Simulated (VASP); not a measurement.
The system is Si2P.

```
Si P
1.0
     4.29117    0.00000    0.00000
     0.00000    4.29117    0.00000
     0.00000    0.00000    2.63856
Si P
2 1
Direct
  0.50000 0.00000 0.50000
  0.00000 0.50000 0.50000
  0.00000 0.00000 0.00000
```

The cell was built by a generator and needn't be a form met in nature.

| Property | Result |
| --- | --- |
| Program | VASP 6.6.1 |
| Task | relaxation of cell and atoms |
| Functional | PBE |
| Potentials or basis | VASP PAW PBE potentials, release 64 (Si, P) |
| Cutoff | 520 eV |
| k mesh | 5 × 5 × 8 |
| Occupations | gaussian, width 0.15 eV |
| Spin | no spin polarisation |

At the start: pressure 3.2 GPa; volume 16.20 Å³/atom.

Problem. How do energy, volume and symmetry change on relaxing?

Solution. Over 8 steps the energy falls by 395.8 meV/atom and the volume is 16.47 Å³/atom (+1.7 %); space group P4/mmm (No. 123, to 0.05 Å).

Step by step:
| step | energy change (eV) | largest force (eV/Å) | pressure (GPa) | volume (Å³) |
| --- | --- | --- | --- | --- |
| 1 | 0.0000 | 0.0000 | 3.15 | 48.59 |
| 2 | -0.4076 | 0.0000 | -1.42 | 50.75 |
| 3 | -0.7331 | 0.0000 | -7.41 | 56.36 |
| 4 | -0.9748 | 0.0000 | -4.27 | 53.49 |
| 5 | -0.7801 | 0.0000 | 12.72 | 44.05 |
| 6 | -1.1653 | 0.0000 | -1.42 | 50.70 |
| 7 | -1.1535 | 0.0000 | 2.36 | 47.99 |
| 8 | -1.1874 | 0.0000 | 0.32 | 49.40 |

Final structure:
```
CELL_PARAMETERS angstrom
3.64931 0.00000 0.00000
0.00000 3.64931 0.00000
0.00000 0.00000 3.70948
ATOMIC_POSITIONS crystal
Si 0.50000 0.00000 0.50000
Si 0.00000 0.50000 0.50000
P 0.00000 0.00000 0.00000
```

The PBE cell relaxation behind this (3 atoms in its input) took 14 s (wall time) on one MPI rank of AMD EPYC 9R45 (Zen 5). Launch command: `mpirun -np 1 vasp_std > vasp.out`. The host was shared with other jobs, which can slow a run.
